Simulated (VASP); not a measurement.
# O4C3H3 in VASP: settings compared, part 2 of 2

VASP 6.6.1. Earlier steps stand in the parts before.

## 3. Hyperfine couplings, PBE, collinear spin, ferromagnetic start

File INCAR:

```
SYSTEM = H3C3O4
PREC = Accurate
ENCUT = 450
EDIFF = 1E-7
ISMEAR = 0
SIGMA = 0.01
LREAL = .False.
LASPH = .True.
NELM = 100
ALGO = Normal
ISIF = 2
LWAVE = .False.
LCHARG = .False.
ISPIN = 2
MAGMOM = 0.1 0.1 0.1 0.1 0.1 0.1 0.1 0.1 0.1 0.1
LORBIT = 11
NUPDOWN = 1
GGA = PE
LHYPERFINE = .True.
NGYROMAG = -5.7716 10.7084 42.577478
LEFG = .True.
ISYM = 0
NCORE = 2
```

File KPOINTS:

```
regular mesh
0
Gamma
  1 1 1
  0 0 0
```

File POSCAR:

```
H3C3O4                                  
1.0
   14.0000000000      0.0000000000      0.0000000000
    0.0000000000     12.0000000000      0.0000000000
    0.0000000000      0.0000000000      9.5000000000
  O               C               H             
     4     3     3
Direct
     0.3806142761190538    0.4134120337409041    0.5000021708249993
     0.3388538712860203    0.5968342696717417    0.4999982269744178
     0.5802650848718337    0.3738500143315997    0.4999955151116329
     0.6675505015323416    0.5345644821121520    0.5000024780749418
     0.4009366021051669    0.5239722558547987    0.4999998244724176
     0.5022539281674786    0.5527545669934071    0.4999996444144711
     0.5832548088982783    0.4758663243741478    0.4999991384428575
     0.3107157635491288    0.4082150288838343    0.5000016838631826
     0.5169492547772395    0.6418529959372412    0.4999996738023709
     0.7186059087934529    0.4786780282001687    0.5000016441187104
```

Potentials or basis: VASP PAW PBE potentials, release 64 (O, C, H).

The run is started by

```sh
$ cat potpaw_PBE.64/O/POTCAR potpaw_PBE.64/C/POTCAR potpaw_PBE.64/H/POTCAR > POTCAR
$ mpirun -np 4 vasp_std > vasp.out
```

OUTCAR:

```text
SYSTEM = H3C3O4
   PREC = Accurate
   ENCUT = 450
   EDIFF = 1E-7
   ISMEAR = 0
   LREAL = .False.
   LASPH = .True.
   NELM = 100
   ISIF = 2
   ISPIN = 2
   LORBIT = 11
   NUPDOWN = 1
   GGA = PE
   ISYM = 0

 ion  position               nearest neighbor table
   1  0.381  0.413  0.500-   8 0.98   5 1.36
   2  0.339  0.597  0.500-   5 1.23
   3  0.580  0.374  0.500-   7 1.22
   4  0.668  0.535  0.500-  10 0.98   7 1.37
   5  0.401  0.524  0.500-   2 1.23   1 1.36   6 1.46
   6  0.502  0.553  0.500-   9 1.09   5 1.46   7 1.46
   7  0.583  0.476  0.500-   3 1.22   4 1.37   6 1.46
   8  0.311  0.408  0.500-   1 0.98
   9  0.517  0.642  0.500-   6 1.09
  10  0.719  0.479  0.500-   4 0.98

IMPORTANT INFORMATION: All symmetrisations will be switched off!
NOSYMM: (Re-)initialisation of all symmetry stuff for point group C_1.

----------------------------------------------------------------------------------------

                                     Primitive cell

  volume of cell :    1596.0000

  direct lattice vectors                    reciprocal lattice vectors
    14.000000000  0.000000000  0.000000000     0.071428571  0.000000000  0.000000000
     0.000000000 12.000000000  0.000000000     0.000000000  0.083333333  0.000000000
     0.000000000  0.000000000  9.500000000     0.000000000  0.000000000  0.105263158

  length of vectors
    14.000000000 12.000000000  9.500000000     0.071428571  0.083333333  0.105263158

  position of ions in fractional coordinates (direct lattice)
     0.380614276  0.413412034  0.500002171
     0.338853871  0.596834270  0.499998227
     0.580265085  0.373850014  0.499995515
     0.667550502  0.534564482  0.500002478
     0.400936602  0.523972256  0.499999824
     0.502253928  0.552754567  0.499999644
     0.583254809  0.475866324  0.499999138
     0.310715764  0.408215029  0.500001684
     0.516949255  0.641852996  0.499999674
     0.718605909  0.478678028  0.500001644

  ion indices of the primitive-cell ions
   primitive index   ion index
                 1           1
                 2           2
                 3           3
                 4           4
                 5           5
                 6           6
                 7           7
                 8           8
                 9           9
                10          10

----------------------------------------------------------------------------------------

 KPOINTS: regular mesh

Automatic generation of k-mesh.
 Grid dimensions read from file:
 generate k-points for:    1    1    1

 Generating k-lattice:

  Cartesian coordinates                     Fractional coordinates (reciprocal lattice)
[... 200 lines left out ...]
   1      63.234    44.946  -108.181    87.893    -0.000    -0.003
   2     -47.483   -43.279    90.763  -112.810     0.001     0.001
   3    -156.544    64.742    91.802     5.256    -0.002    -0.000
   4     139.146   -28.325  -110.821   -14.816     0.003     0.002
   5     -31.807    -2.207    34.013     8.781    -0.000     0.001
   6     -13.826   -23.749    37.575    -2.288     0.000     0.000
   7      -4.460   -28.584    33.045    15.604    -0.000    -0.001
   8      38.820   -17.355   -21.465     5.367     0.000    -0.000
   9     -11.739    26.170   -14.431     7.780     0.000     0.000
  10      14.238     7.314   -21.552   -28.452    -0.000     0.000
---------------------------------------------------------------------

 Electric field gradients after diagonalization (V/A^2)
 (convention: |V_zz| > |V_xx| > |V_yy|)
----------------------------------------------------------------------
 ion       V_xx      V_yy      V_zz     asymmetry (V_yy - V_xx)/ V_zz
----------------------------------------------------------------------
   1    -108.181   -34.277   142.458       0.519
   2      90.763    67.449  -158.211       0.147
   3      91.802    64.866  -156.668       0.172
   4    -110.821   -29.626   140.447       0.578
   5      34.013     0.202   -34.216       0.988
   6     -24.251   -13.324    37.575       0.291
   7      33.045     3.200   -36.244       0.823
   8     -21.465   -17.863    39.328       0.092
   9     -14.431   -13.274    27.705       0.042
  10     -21.552   -17.886    39.438       0.093
----------------------------------------------------------------------

           NMR quadrupolar parameters

 Cq : quadrupolar parameter    Cq=e*Q*V_zz/h
 eta: asymmetry parameters     (V_yy - V_xx)/ V_zz
 Q  : nuclear electric quadrupole moment in mb (millibarn)
----------------------------------------------------------------------
 ion       Cq(MHz)       eta       Q (mb)
----------------------------------------------------------------------
   1       0.344       0.519       1.000
   2      -0.383       0.147       1.000
   3      -0.379       0.172       1.000
   4       0.340       0.578       1.000
   5      -0.083       0.988       1.000
   6       0.091       0.291       1.000
   7      -0.088       0.823       1.000
   8       0.095       0.092       1.000
   9       0.067       0.042       1.000
  10       0.095       0.093       1.000
----------------------------------------------------------------------

 Fermi contact (isotropic) hyperfine coupling parameter (MHz)
 -------------------------------------------------------------
  ion      A_pw      A_1PS     A_1AE     A_1c      A_tot
 -------------------------------------------------------------
   1      -1.423    -1.420     2.302     1.766     2.298
   2     -19.416   -19.420   -24.846    21.044   -24.842
   3     -17.451   -17.455   -22.136    18.919   -22.132
   4      -2.794    -2.791     0.731     3.293     0.727
   5      -3.311    -3.352   -38.179     4.916   -38.137
   6      41.401    41.740   132.630   -76.393   132.290
   7      -3.127    -3.168   -37.705     4.563   -37.664
   8      -1.570    -1.597    -2.591     0.000    -2.564
   9     -31.060   -31.483   -51.053     0.000   -50.630
  10      -2.018    -2.056    -3.328     0.000    -3.290
 -------------------------------------------------------------

 Dipolar hyperfine coupling parameters (MHz)
 ---------------------------------------------------------------------
  ion      A_xx      A_yy      A_zz      A_xy      A_xz      A_yz
 ---------------------------------------------------------------------
   1       1.831     2.202    -4.034    -0.578    -0.000     0.000
   2      25.388    25.400   -50.788     0.343     0.001    -0.000
   3      23.057    22.514   -45.570    -0.018    -0.001     0.003
   4       3.190     4.484    -7.673     0.219     0.000    -0.000
   5       4.820     1.282    -6.102    -0.316    -0.000    -0.000
   6     -65.403   -65.044   130.447    -0.072     0.001     0.000
   7       1.977     3.569    -5.546    -2.007     0.000     0.000
   8       1.990     0.034    -2.024     2.303    -0.000    -0.000
   9     -26.727    27.779    -1.051    10.840     0.000    -0.000
  10       3.469    -1.432    -2.037    -2.153     0.000    -0.000
 ---------------------------------------------------------------------

 Total hyperfine coupling parameters after diagonalization (MHz)
 (convention: |A_zz| > |A_xx| > |A_yy|)
 ----------------------------------------------------------------------
  ion      A_xx      A_yy      A_zz     asymmetry (A_yy - A_xx)/ A_zz
 ----------------------------------------------------------------------
   1       3.708    -1.735     4.922      -1.106
   2       0.895     0.208   -75.630       0.009
   3       0.925     0.381   -67.703       0.008
   4       5.247     3.881    -6.946       0.197
   5     -36.883   -33.289   -44.239      -0.081
   6      67.260    66.874   262.737      -0.001
   7     -37.049   -32.732   -43.210      -0.100
   8      -4.054     0.950    -4.588      -1.091
   9     -51.681   -20.775   -79.434      -0.389
  10      -5.326     0.991    -5.533      -1.142
 ---------------------------------------------------------------------

 total charge

# of ion       s       p       d       tot
------------------------------------------
    1        1.586   3.594   0.000   5.180
    2        1.601   3.521   0.000   5.122
    3        1.603   3.525   0.000   5.128
    4        1.584   3.590   0.000   5.174
    5        0.866   1.710   0.000   2.576
    6        0.870   1.694   0.000   2.563
    7        0.867   1.707   0.000   2.574
    8        0.609   0.113   0.000   0.723
    9        0.637   0.048   0.000   0.685
   10        0.610   0.113   0.000   0.723
--------------------------------------------------
tot         10.833  19.614   0.000  30.448

 magnetization (x)

# of ion       s       p       d       tot
------------------------------------------
    1       -0.000   0.011   0.000   0.010
    2        0.002   0.126   0.000   0.128
    3        0.002   0.114   0.000   0.115
    4       -0.000   0.019   0.000   0.019
    5       -0.005  -0.024   0.000  -0.030
    6        0.022   0.353   0.000   0.375
    7       -0.005  -0.023   0.000  -0.028
    8       -0.001   0.000   0.000  -0.000
    9       -0.012   0.005   0.000  -0.007
   10       -0.001   0.000   0.000  -0.000
--------------------------------------------------
tot          0.001   0.582   0.000   0.583
```

Wall time 3.8 min (4 MPI ranks of Intel Xeon Platinum 8375C at 2.90GHz (Ice Lake), shared host); peak memory 0.51 GiB.

Results:

```yaml
Free_energy: -64.0148 eV
Largest_force: 0.009 eV/Å
Net_moment: 1.00 μB per cell
Site_moments: O +0.01, +0.13, +0.12, +0.02; C -0.03, +0.38; H -0.00, -0.01 μB
Valence_electrons_inside_the_program's_atomic_spheres: O 5.18, 5.12, 5.13, 5.17; C 2.58, 2.56, 2.57; H 0.72, 0.69
```

Forces on the atoms (eV/Å):
```
O    0.002 -0.001  0.000
O   -0.005  0.000  0.000
O    0.003 -0.004  0.000
O   -0.003 -0.002  0.000
C   -0.001  0.007  0.000
C    0.002  0.003  0.000
C   -0.002 -0.008  0.000
H    0.002 -0.003  0.000
H    0.001 -0.001  0.000
H    0.002  0.009  0.000
```

Electric field gradients, principal values (V/Å²):
| atom | Vxx | Vyy | Vzz |
| --- | --- | --- | --- |
| 1 O | -34.277 | -108.181 | 142.458 |
| 2 O | 67.449 | 90.763 | -158.211 |
| 3 O | 64.866 | 91.802 | -156.668 |
| 4 O | -29.626 | -110.821 | 140.447 |
| 5 C | 0.202 | 34.013 | -34.216 |
| 6 C | -13.324 | -24.251 | 37.575 |
| 7 C | 3.200 | 33.045 | -36.244 |
| 8 H | -17.863 | -21.465 | 39.328 |
| 9 H | -13.274 | -14.431 | 27.705 |
| 10 H | -17.886 | -21.552 | 39.438 |

Hyperfine coupling, principal values (MHz):
| atom | values |
| --- | --- |
| 1 O | 3.7, -1.7, 4.9 |
| 2 O | 0.9, 0.2, -75.6 |
| 3 O | 0.9, 0.4, -67.7 |
| 4 O | 5.2, 3.9, -6.9 |
| 5 C | -36.9, -33.3, -44.2 |
| 6 C | 67.3, 66.9, 262.7 |
| 7 C | -37.0, -32.7, -43.2 |
| 8 H | -4.1, 0.9, -4.6 |
| 9 H | -51.7, -20.8, -79.4 |
| 10 H | -5.3, 1.0, -5.5 |

Caveat: the standard files for N, O and F lose accuracy on very short bonds; the total moment is fixed, so each spin has its own Fermi level.
